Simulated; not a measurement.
All-electron card of GeS

```xyz
2
Lattice="0.0000 2.7180 2.7180 2.7180 0.0000 2.7180 2.7180 2.7180 0.0000" Properties=species:S:1:pos:R:3 pbc="T T T"
Ge    0.0000    0.0000    0.0000
S     2.7180    2.7180    2.7180
```

Atom numbers follow the list: Ge1, S2.

Conventional cell: a = 5.436 Å, b = 5.436 Å, c = 5.436 Å, α = 90.00°, β = 90.00°, γ = 90.00°. Ge (atom 1) has 6 S at 2.72 Å as nearest neighbours. S (atom 2) is surrounded by 6 Ge at 2.72 Å.

The cell was built from the rocksalt type and relaxed in the same program, and has space group Fm-3m; it needn't be a known or the stable phase.

Methods: DFT, PBE, all-electron LAPW, scalar-relativistic; DFT, PBE, PAW with the program's default frozen-core files, scalar-relativistic.

For LAPW: a Γ-centred 14×14×14 k mesh, Fermi–Dirac smearing of 0.05 eV, basis error target 1 meV/atom, no spin polarisation. PAW takes a cutoff of 420 eV at this cell. The runs share mesh, smearing and spin set-up. Values come from LAPW unless marked.

```yaml
Band_gap: 0.11 eV, direct at L (0.5, 0.5, 0.5) (so small a gap may close at points that the mesh and path miss)
Pressure_at_this_cell: 0.01 GPa
Volume_per_atom: 20.08 Å³
```

Give the computed value. Löwdin charges (with 0.06 e of the cell spilling out of the atomic basis, so their sizes and signs hang on that basis).

Ge1 0.28, S2 -0.21 e.

Give the computed value. Bader charges (from the PAW run).

Ge1 +0.86, S2 -0.86 e.

Timing: of two timed runs behind this (inputs of 2 atoms), the shorter needed 13 s of wall time and the longer 19 s, on one thread (processor not recorded). The program was a development build.
